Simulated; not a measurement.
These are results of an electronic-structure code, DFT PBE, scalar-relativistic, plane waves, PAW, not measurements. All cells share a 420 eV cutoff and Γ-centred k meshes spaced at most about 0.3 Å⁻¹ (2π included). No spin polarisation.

All energies are static (0 K, no zero-point motion).

Task: Which of these relaxed structures of BeZn₂O₃ is the lowest in energy?
A. Space group Cmc2_1 (No. 36), orthorhombic, a = 9.286 Å, b = 5.353 Å, c = 4.924 Å. Around Be lie 4 O at 1.67–1.69 Å; Zn has 4 O at 2.00–2.01 Å; O on a site of symmetry 1 is surrounded by 1 Be at 1.67 Å and 3 Zn at 2.00–2.01 Å; O on a site of symmetry m has 2 Be at 1.67–1.69 Å and 2 Zn at 2.00 Å.
B. Space group P6_3mc (No. 186), hexagonal, a = 3.075 Å, c = 15.397 Å. Around Be lie 1 O at 1.59 Å and 3 O at 1.85 Å; Zn on its first site has 4 O at 1.96 Å; around Zn on its second site lie 4 O at 1.96–1.98 Å; O on its first site has 1 Be at 1.59 Å and 3 Zn at 1.96 Å; 2 more sites not described.

Result: A. The other, B, lies 118 meV/atom higher. Counting O atoms around Be and Zn (those within 1.25 times the shortest such distance or 1.15 times the sum of covalent radii, 1.27 where that leaves under three; a plus sign parts nearer from farther groups): A has Be 4, Zn 4; B has Be 1+3, Zn 4. Both come from invented guesses. Shaken at random and relaxed again, B falls into a cell with space group Cmc2_1 (No. 36), 23 meV/atom lower, so it is a saddle point or a shallow minimum.

Cells without such a test can be saddle points. Some candidate types were left out of the draw beforehand, so a known form may be missing.
